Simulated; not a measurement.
A 15-atom cell of La5LuO9 built on the B-type structure (relaxed group Cm) at its r2SCAN geometry, run in a plane-wave code at 4 levels of theory. The calculation is non-magnetic, and the structure need not be a phase that has been made.

The PBE+SOC input:
```yaml
crystal:
  lattice:
    - [7.3581622423, -1.8476365337, -0.0537355529]
    - [7.3581622423, 1.8476365337, -0.0537355529]
    - [-1.6675962458, 0.0, 8.9577032033]
  atoms:
    - { symbol: La, position: [0.3685630134, 0.3685630134, 0.5129338351] }
    - { symbol: La, position: [0.6352081558, 0.6352081558, 0.4950004789] }
    - { symbol: La, position: [0.9620429344, 0.9620429344, 0.1885288671] }
    - { symbol: La, position: [0.3078211283, 0.3078211283, 0.8597374654] }
    - { symbol: La, position: [0.6838173025, 0.6838173025, 0.1321435543] }
    - { symbol: Lu, position: [0.0270995948, 0.0270995948, 0.8184246829] }
    - { symbol: O, position: [0.879560707, 0.879560707, 0.7208832296] }
    - { symbol: O, position: [0.1643305373, 0.1643305373, 0.9580477001] }
    - { symbol: O, position: [0.214705722, 0.214705722, 0.6132901193] }
    - { symbol: O, position: [0.5358851611, 0.5358851611, 0.6820215418] }
    - { symbol: O, position: [0.4780220124, 0.4780220124, 0.3514826278] }
    - { symbol: O, position: [0.4942552405, 0.4942552405, -0.0054537382] }
    - { symbol: O, position: [0.8186216152, 0.8186216152, 0.0251474817] }
    - { symbol: O, position: [0.8043246762, 0.8043246762, 0.3659509763] }
    - { symbol: O, position: [0.1257422091, 0.1257422091, 0.2818611775] }
kpoints:
  mp_grid: { grid: [8, 8, 4] }
  band_path:
    path:
      - [0.0, 0.0, 0.0]
      - [-0.2663535619, 0.2663535619, 0.0]
      - [0.2663535619, 0.7336464381, 0.0]
      - [0.5, 0.5, 0.0]
      - [0.5, 0.5, -0.5]
      - [0.2613298598, 0.7386701402, -0.5]
      - [-0.2613298598, 0.2613298598, -0.5]
      - [0.0, 0.0, -0.5]
      - [0.0, 0.5, -0.5]
      - [0.114583, -0.401042, 0.338542]
    npoints: 1
hamiltonian:
  xc: pbe
scf:
  occupations: { method: fixed }
  n_extra_bands: 14
magnetization:
  noncollinear: true
  spin_orbit: true
output:
  forces: true
  stress: true
  eigenvalues: true
```

Main results, then, where recorded, the levels near the gap in eV from the Fermi energy (columns number the bands from 0), one row a point of the path (Γ, C, C₂, Y₂, M₂, D, D₂, A, L₂, (0.115, -0.401, 0.339)):
```
Crystal: 15 atoms, lattice volume = 243.233 Å³
Symmetry: 2 space group operations + 2 with time reversal
Magnetic group: BNS 8.33 (UNI 40)
```
```
Basis set: ecut = 420 eV, 4743 PW (Γ), FFT grids on a1−a2, a2, a3
Bands: 148, of which v1, the nominal top of the filled ones, is band 134 counted from 1 (133 counted from 0)
k-points: 78 of 256 (time reversal used)
Free energy (F): -51162.228115 eV
Fermi energy:    9.818527 eV
--- Forces (eV/Å), atoms counted from 1 ---
  atom   1  La      0.00954      0.00000    -0.04646
  atom   2  La    -0.03671      0.00000      0.02666
  atom   3  La      0.03139      0.00000      0.00037
  atom   4  La    -0.00767      0.00000      0.02742
  atom   5  La      0.01448      0.00000    -0.00964
  atom   6  Lu    -0.00191      0.00000    -0.00949
  atom   7  O     -0.10266      0.00000    -0.03721
  atom   8  O       0.10778      0.00000      0.07386
  atom   9  O     -0.00719      0.00000    -0.00285
  atom  10  O       0.04750      0.00000    -0.10031
  atom  11  O     -0.00708      0.00000    -0.00114
  atom  12  O     -0.04278      0.00000      0.08196
  atom  13  O       0.00043      0.00000    -0.00243
  atom  14  O     -0.00263      0.00000      0.01215
  atom  15  O     -0.00252      0.00000    -0.01288
--- Stress (GPa, compression-positive) ---
        1.611926       0.000000       0.002775
        0.000000       1.534792       0.000000
        0.002775       0.000000       1.463583
  P = ⅓ Tr σ = 1.5368 GPa (15.368 kbar)
```

The PBE+SOC gap is indirect, 3.33 eV (k = (0.115, -0.401, 0.339) to Y₂), below the direct gap of 3.57 eV at Y₂–Γ (0.25 of the way from Y₂).

r2SCAN. Against the first input these blocks differ (the band path and keys that only write files left aside):
```yaml
hamiltonian:
  xc: r2scan
scf:
  occupations: { method: fixed }
  n_extra_bands: 7
```
(magnetization left out)

```
Basis set: ecut = 500 eV, 6189 PW (Γ), FFT grids on a1−a2, a2, a3
Bands: 74, of which v1, the nominal top of the filled ones, is band 67 counted from 1 (66 counted from 0)
k-points: 78 of 256 (time reversal used)
Free energy (F): -51216.221260 eV
Fermi energy:    9.503985 eV
--- Forces (eV/Å), atoms counted from 1 ---
  atom   1  La      0.00013      0.00000    -0.00361
  atom   2  La    -0.00002      0.00000    -0.00120
  atom   3  La      0.00009      0.00000      0.00127
  atom   4  La      0.00003      0.00000    -0.00105
  atom   5  La      0.00067      0.00000      0.00317
  atom   6  Lu    -0.00319      0.00000      0.00056
  atom   7  O       0.00123      0.00000      0.00172
  atom   8  O     -0.00102      0.00000      0.00017
  atom   9  O       0.00032      0.00000      0.00193
  atom  10  O       0.00022      0.00000      0.00027
  atom  11  O       0.00018      0.00000      0.00069
  atom  12  O       0.00100      0.00000    -0.00104
  atom  13  O       0.00082      0.00000    -0.00153
  atom  14  O     -0.00041      0.00000    -0.00004
  atom  15  O     -0.00002      0.00000    -0.00138
--- Stress (GPa, compression-positive) ---
        0.001026       0.000000       0.002560
        0.000000       0.005268       0.000000
        0.002560       0.000000      -0.001788
  P = ⅓ Tr σ = 0.0015 GPa (0.015 kbar)
```
```tsv
band_62	band_63	band_64	band_65	band_66	band_67	band_68	band_69
-0.474	-0.444	-0.272	-0.224	-0.116	3.957	4.425	4.666
-0.434	-0.332	-0.282	-0.212	-0.019	4.631	4.897	5.027
-0.434	-0.332	-0.282	-0.212	-0.019	4.631	4.897	5.027
-0.599	-0.518	-0.477	-0.288	-0.232	3.790	4.700	4.856
-0.639	-0.505	-0.361	-0.323	-0.114	4.044	4.407	4.876
-0.396	-0.341	-0.197	-0.132	-0.026	4.605	4.921	5.018
-0.396	-0.341	-0.197	-0.132	-0.026	4.605	4.921	5.018
-0.511	-0.371	-0.359	-0.285	-0.118	4.225	4.517	4.631
-0.463	-0.358	-0.247	-0.095	-0.003	4.633	4.850	5.091
-0.461	-0.328	-0.253	-0.155	0.004	4.636	4.855	5.072
```

With r2SCAN the valence top lies at k = (0.115, -0.401, 0.339) and the conduction bottom at Y₂, 3.79 eV higher; the smallest vertical gap, at Y₂, is 4.02 eV. The mean stress is close to zero (0.00 GPa).

HSE06. Against the first input these blocks differ (the band path and keys that only write files left aside):
```yaml
kpoints:
  mp_grid: { grid: [4, 4, 2] }
hamiltonian:
  xc: hse06
scf:
  occupations: { method: fixed }
  n_extra_bands: 7
```
(magnetization left out)

```
Basis set: ecut = 420 eV, 4743 PW (Γ), FFT grids on a1−a2, a2, a3
Bands: 74, of which v1, the nominal top of the filled ones, is band 67 counted from 1 (66 counted from 0)
k-points: 14 of 32 (time reversal used)
Exchange kernel: α = 0.2500, screened, ω = 0.2079 Å⁻¹, Wigner–Seitz truncation, v(0) = 1038.4109 eV·Å³, q-mesh 4×4×2
hybrid outer 1: dexx = +1.102e-1 eV, tail = 7.87e-4 eV
hybrid outer 2: dexx = +1.224e-5 eV, tail = 1.87e-7 eV, Δε = 7.16e-3 eV, ΔF = 9.76e-3 eV/Å
hybrid outer 3: dexx = +2.587e-9 eV, tail = 2.54e-9 eV, Δε = 8.01e-5 eV, ΔF = 1.32e-4 eV/Å
Free energy (F): -51139.525614 eV
Fermi energy:    8.785551 eV
--- Forces (eV/Å), atoms counted from 1 ---
  atom   1  La    -0.01761      0.00000    -0.07837
  atom   2  La    -0.01758      0.00000      0.03975
  atom   3  La      0.02243      0.00000      0.07409
  atom   4  La    -0.05798      0.00000      0.05371
  atom   5  La      0.07730      0.00000    -0.05453
  atom   6  Lu    -0.00813      0.00000      0.01821
  atom   7  O     -0.07413      0.00000    -0.02953
  atom   8  O       0.10145      0.00000      0.12068
  atom   9  O     -0.00309      0.00000    -0.02736
  atom  10  O       0.02480      0.00000    -0.14926
  atom  11  O     -0.00163      0.00000    -0.04801
  atom  12  O     -0.04381      0.00000      0.09582
  atom  13  O       0.02405      0.00000    -0.02846
  atom  14  O       0.00541      0.00000      0.06635
  atom  15  O     -0.03146      0.00000    -0.05309
--- Stress (GPa, compression-positive) ---
       -0.665690       0.000000      -0.074955
        0.000000      -0.803105       0.000000
       -0.074955       0.000000      -0.920416
  P = ⅓ Tr σ = -0.7964 GPa (-7.964 kbar)
```
```tsv
band_62	band_63	band_64	band_65	band_66	band_67	band_68	band_69
-0.507	-0.443	-0.278	-0.218	-0.132	5.076	5.610	5.874
-0.430	-0.337	-0.296	-0.270	-0.017	5.803	6.147	6.289
-0.430	-0.337	-0.296	-0.270	-0.017	5.803	6.147	6.289
-0.589	-0.581	-0.531	-0.351	-0.271	4.873	5.901	6.115
-0.641	-0.565	-0.373	-0.349	-0.148	5.178	5.542	6.163
-0.445	-0.375	-0.228	-0.133	-0.018	5.794	6.166	6.344
-0.445	-0.375	-0.228	-0.133	-0.018	5.794	6.166	6.344
-0.575	-0.403	-0.396	-0.281	-0.130	5.441	5.649	5.879
-0.489	-0.380	-0.271	-0.098	0.000	5.825	6.087	6.374
-0.468	-0.356	-0.279	-0.166	0.008	5.825	6.089	6.367
```

The HSE06 gap is indirect, 4.87 eV (k = (0.115, -0.401, 0.339) to Y₂), below the direct gap of 5.14 eV at Y₂. The mean pressure at these positions is -0.8 GPa, compression counted positive. The stress of a hybrid is loosely converged here.

Task: In the first input these blocks are replaced (the band path and keys that only write files left aside):
```yaml
kpoints:
  mp_grid: { grid: [4, 4, 2] }
hamiltonian:
  xc: pbe0
scf:
  occupations: { method: fixed }
  n_extra_bands: 7
```
(magnetization left out)
What comes out?

Result:
```
Basis set: ecut = 420 eV, 4743 PW (Γ), FFT grids on a1−a2, a2, a3
Bands: 74, of which v1, the nominal top of the filled ones, is band 67 counted from 1 (66 counted from 0)
k-points: 14 of 32 (time reversal used)
Exchange kernel: α = 0.2500, full range, Wigner–Seitz truncation, v(0) = 12967.0085 eV·Å³, q-mesh 4×4×2
hybrid outer 1: dexx = +1.532e-1 eV, tail = 7.90e-4 eV
hybrid outer 2: dexx = +1.037e-5 eV, tail = 3.35e-7 eV, Δε = 7.13e-3 eV, ΔF = 1.04e-2 eV/Å
hybrid outer 3: dexx = +4.977e-9 eV, tail = 3.67e-9 eV, Δε = 9.91e-5 eV, ΔF = 1.33e-4 eV/Å
Free energy (F): -51132.637634 eV
Fermi energy:    8.397688 eV
--- Forces (eV/Å), atoms counted from 1 ---
  atom   1  La    -0.01855      0.00000    -0.07244
  atom   2  La    -0.01157      0.00000      0.03706
  atom   3  La      0.01520      0.00000      0.06891
  atom   4  La    -0.05508      0.00000      0.04960
  atom   5  La      0.07207      0.00000    -0.05011
  atom   6  Lu    -0.00221      0.00000      0.02170
  atom   7  O     -0.07594      0.00000    -0.03278
  atom   8  O       0.09801      0.00000      0.11581
  atom   9  O     -0.00134      0.00000    -0.02422
  atom  10  O       0.02228      0.00000    -0.14740
  atom  11  O     -0.00238      0.00000    -0.04534
  atom  12  O     -0.04210      0.00000      0.09341
  atom  13  O       0.02516      0.00000    -0.02566
  atom  14  O       0.00349      0.00000      0.05945
  atom  15  O     -0.02702      0.00000    -0.04799
--- Stress (GPa, compression-positive) ---
       -0.602173       0.000000      -0.062089
        0.000000      -0.700431       0.000000
       -0.062089       0.000000      -0.828461
  P = ⅓ Tr σ = -0.7104 GPa (-7.104 kbar)
```
```tsv
band_62	band_63	band_64	band_65	band_66	band_67	band_68	band_69
-0.510	-0.445	-0.280	-0.217	-0.132	5.815	6.368	6.617
-0.432	-0.340	-0.298	-0.271	-0.017	6.553	6.902	7.046
-0.432	-0.340	-0.298	-0.271	-0.017	6.553	6.902	7.046
-0.592	-0.587	-0.532	-0.353	-0.272	5.621	6.658	6.868
-0.647	-0.568	-0.375	-0.347	-0.147	5.927	6.297	6.920
-0.448	-0.377	-0.229	-0.134	-0.018	6.545	6.921	7.101
-0.448	-0.377	-0.229	-0.134	-0.018	6.545	6.921	7.101
-0.579	-0.406	-0.394	-0.282	-0.130	6.189	6.406	6.634
-0.493	-0.382	-0.272	-0.098	0.000	6.576	6.842	7.129
-0.471	-0.357	-0.280	-0.167	0.008	6.576	6.843	7.124
```
The PBE0 gap is indirect, 5.61 eV (k = (0.115, -0.401, 0.339) to Y₂), below the direct gap of 5.89 eV at Y₂. With the atoms held, the mean pressure is -0.7 GPa (compression positive). The stress of a hybrid is loosely converged here.

The hybrids run on coarser meshes, which limits their stresses and small splittings of levels.

Totals of different functionals, or with and without spin-orbit coupling, can't be compared.

Only the levels marked +SOC include spin-orbit coupling.

Timing: 7 timed runs behind this (inputs of 15 atoms) took 16 s to 2.6 min of wall time each (median 57 s), on one NVIDIA H100 GPU, with 2 threads of AMD EPYC 7R13 (Zen 3). For example: PBE band structure, 16 s; r2SCAN single point, 18 s; r2SCAN relaxation, 57 s; PBE relaxation, 69 s; HSE06 single point, 2.3 min; PBE0 single point, 2.6 min. Each time covers all that its run computed. The hosts were shared, and the program was a development build.
